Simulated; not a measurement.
The calculation used DFT PBE, scalar-relativistic, plane waves, PAW. All cells share a 420 eV cutoff and Γ-centred k meshes spaced at most about 0.3 Å⁻¹ (about 0.25 or finer for metals, 2π included). No spin polarisation.

Each guess is relaxed in cell and atoms at zero pressure, on a coarse mesh first where it starts far from rest and then on a converged one. The steps can't lower the symmetry of the start, but it can rise. Energies are static (0 K, no zero-point motion).

Two unrelaxed guesses for LiAl4As4:

A.

```xyz
9
Lattice="5.3682 0.0000 0.0000 0.0000 5.3682 0.0000 -2.6841 -2.6841 6.6972" Properties=species:S:1:pos:R:3 pbc="T T T"
Li    2.6841    2.6841    0.0000
Al    2.6841    1.1790    6.2217
Al    1.5051    0.0000    0.4755
Al    2.6841   -1.5051    3.8241
Al    2.6841    1.5051    3.8241
As    4.1893    0.0000    2.8731
As    2.6841   -1.1790    6.2217
As    3.8631    0.0000    0.4755
As    1.1790    0.0000    2.8731
```

B.

```xyz
9
Lattice="4.3362 0.0000 0.0000 0.0000 8.6724 0.0000 0.0000 0.0000 5.4057" Properties=species:S:1:pos:R:3 pbc="T T T"
Li    1.0840    4.3362    3.3613
Al    2.1681    4.3362    1.3271
Al    2.1681    0.0000    1.3271
Al    0.0000    6.5043    1.3271
Al    0.0000    2.1681    1.3271
As    2.1681    6.5043    2.6542
As    2.1681    2.1681    2.6542
As    0.0000    4.3362    0.0000
As    0.0000    0.0000    0.0000
```

Question: Do they relax into the same structure? If not, which is lower?

Answer: No. B ends lower, by 285 meV/atom. A: P1 at 21.4 Å³/atom → P1 at 26.5 Å³/atom; B: Pm at 22.6 Å³/atom → Pmm2 at 24.8 Å³/atom. Counting As atoms around Al and Li (those within 1.25 times the shortest such distance or 1.15 times the sum of covalent radii, 1.27 where that leaves under three; a plus sign parts nearer from farther groups; a slash parts the counts of unlike sites), the end of A has Li 2+1, Al 2/3 and the end of B has Li 4, Al 4. The end of A holds As–As units of three or more atoms (shortest 2.49 Å); in the end of B the shortest As–As distance is 4.02 Å. End of A. Conventional cell: a = 5.695 Å, b = 6.051 Å, c = 7.957 Å, α = 108.2°, β = 106.9°, γ = 100.3°. Li is surrounded by 2 As at 2.77–2.86 Å, 2 Al at 3.16–3.34 Å and 1 As at 3.31 Å; Al on its first site is surrounded by 2 As at 2.46–2.53 Å, 2 Al at 2.61–2.62 Å and 1 Li at 3.16 Å; around As on its first site lie 2 As at 2.49–2.56 Å and 2 Al at 2.52–2.59 Å; 6 more sites not described. End of B. Conventional cell: a = 4.339 Å, b = 8.121 Å, c = 6.327 Å. Li has 4 As at 2.67–2.72 Å, 1 Al at 3.03 Å and 1 Al at 3.30 Å; Al on a site of symmetry mm2 is surrounded by 4 As at 2.54–2.58 Å, 4 Al at 2.98 Å, 1 Li at 3.03 Å and 1 Li at 3.30 Å; As on a site of symmetry m is surrounded by 4 Al at 2.54–2.57 Å and 1 Li at 2.67 Å; 4 more sites not described.

Ends held by symmetry can be saddle points. In Pmm2, P1 an odd number of electrons in the primitive cell allows no gap without spin; a larger cell or a magnetic state could open one.
